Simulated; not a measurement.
## A trial form of MgCd₄S₃

Level of theory: DFT PBE, scalar-relativistic, plane waves, PAW. Cutoff 420 eV, Gaussian smearing, Γ-centred meshes. Cell and atoms relax first on a coarse mesh, the cell is then made exact in the group found at 0.06 to 0.08 Å, and last on a converged mesh; the steps can't lower the symmetry of their start. No spin polarisation.

This trial cell of MgCd₄S₃ was written down by chemical analogy (I4/mmm, No. 139). Its size is a guess.

```xyz
8
Lattice="-1.9500 1.9500 11.5000 1.9500 -1.9500 11.5000 1.9500 1.9500 -11.5000" Properties=species:S:1:pos:R:3 pbc="T T T"
Mg    0.0000    0.0000    0.0000
Cd    0.0000    0.0000    5.1750
Cd    0.0000    0.0000   17.8250
Cd    0.0000    0.0000    8.8550
Cd    0.0000    0.0000   14.1450
S     0.0000    0.0000    2.6450
S     0.0000    0.0000   20.3550
S     0.0000    0.0000   11.5000
```

Formation energies are uncorrected and refer to the elements' standard structures at the same level.

Problem. Where does the relaxation end?

Solution. The symmetry stays I4/mmm (No. 139). The volume per atom shrinks by 1.4 %, from 21.9 to 21.6 Å³. The shortest distance goes from 2.53 Å (Cd–S) to 2.69 Å (Cd–S and Mg–S). Conventional cell: a = 3.857 Å, c = 23.194 Å. Mg is surrounded by 6 S at 2.69–2.73 Å; around Cd on its first site lie 1 S at 2.69 Å and 4 Cd at 2.85 Å; Cd on its second site has 5 S at 2.71–2.73 Å; S on a site of symmetry 4mm is surrounded by 1 Mg at 2.69 Å and 5 Cd at 2.69–2.73 Å; S on a site of symmetry 4/mmm has 2 Cd at 2.71 Å and 4 Mg at 2.73 Å.

```cif
data_structure
_symmetry_space_group_name_H-M 'I4/mmm'
_symmetry_Int_Tables_number 139
_cell_length_a 3.8572
_cell_length_b 3.8572
_cell_length_c 23.1943
_cell_angle_alpha 90.000
_cell_angle_beta 90.000
_cell_angle_gamma 90.000
_cell_volume 345.08
loop_
_atom_site_label
_atom_site_type_symbol
_atom_site_symmetry_multiplicity
_atom_site_Wyckoff_symbol
_atom_site_fract_x
_atom_site_fract_y
_atom_site_fract_z
_atom_site_occupancy
Mg1 Mg 2 a 0.00000 0.00000 0.00000 1
Cd1 Cd 4 e 0.00000 0.00000 0.23186 1
Cd2 Cd 4 e 0.00000 0.00000 0.38300 1
S1 S 4 e 0.00000 0.00000 0.11592 1
S2 S 2 b 0.50000 0.50000 0.00000 1
```

Problem. Give its energy and gap.

Solution. The energy over the elements is −0.54 eV/atom and the gap on the 12×12×12 mesh of the 8-atom cell is 0 eV (a metal).

The last run used Gaussian smearing of 0.10 eV. The reference form of S is held partly by dispersion forces, which this level lacks. Symmetry constrained the relaxation, so the result can be a saddle point. Another cell of the same search, in P-3m1, lies 48 meV/atom lower, so this cell isn't the stable form at this level.

Time and hardware: 3 of the runs behind this (PBE cell relaxation; inputs of 8 atoms) took 93 s to 7.3 min of wall time each, on one thread of Intel Xeon Platinum 8259CL (Skylake/Cascade Lake). Launch command: `dft run input.yaml --threads 1 --pin off --max-ram 2560MiB --backend cpu --events-out ev --progress --plain --runs-dir out`. The hosts were shared, and the program was a development build.
